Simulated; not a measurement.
**Sn3Pb2S5: balancing the decomposition**

Computed with DFT PBE, scalar-relativistic, plane waves, PAW. Settings: cutoff 420 eV, Γ-centred meshes spaced at most about 0.3 Å⁻¹ (2π included), Gaussian smearing. No spin polarisation.

Formation energies are uncorrected and refer to the elements' standard structures at the same level. The references include grey tin.

All energies are static (0 K, no zero-point motion). Weakly bound directions are ill-defined at this level, which has no dispersion term (SnS Pnma). These runs have no spin–orbit coupling, which can matter for Pb. The reference form of S is held partly by dispersion forces, which this level lacks.

A trial structure of Sn3Pb2S5 (reached from: Sn and Pb ordered on rock salt sites; relaxed: space group I4/mmm (No. 139), a = 4.185 Å, c = 29.608 Å) has a formation energy of -0.463 eV/atom. At its composition the lowest mixture among the elements and 9 reference phases computed alike (others may be missing) consists of these:

| phase | source | ΔE_f (eV/atom) |
| --- | --- | --- |
| PbS (Fm-3m) | COD | -0.550 |
| SnS (Pnma) | COD | -0.457 |

Question: Write the balanced decomposition and find its energy per atom, per formula unit and per mole of formula units.

Answer: Balancing Sn, Pb and S gives Sn3Pb2S5 → 2 PbS + 3 SnS. The left side holds 10 atoms, and the products take 4/10 (PbS) and 6/10 (SnS) of them. The mixture therefore lies at 4/10 × (-0.550) + 6/10 × (-0.457) = -0.494 eV/atom. The reaction energy is -0.494 − (-0.463) = -0.031 eV/atom. Times 10 atoms that is -0.310 eV per Sn3Pb2S5, and times 96.485 it is -30 kJ per mole of Sn3Pb2S5. Decomposition is downhill, so the trial structure is unstable against this mixture.
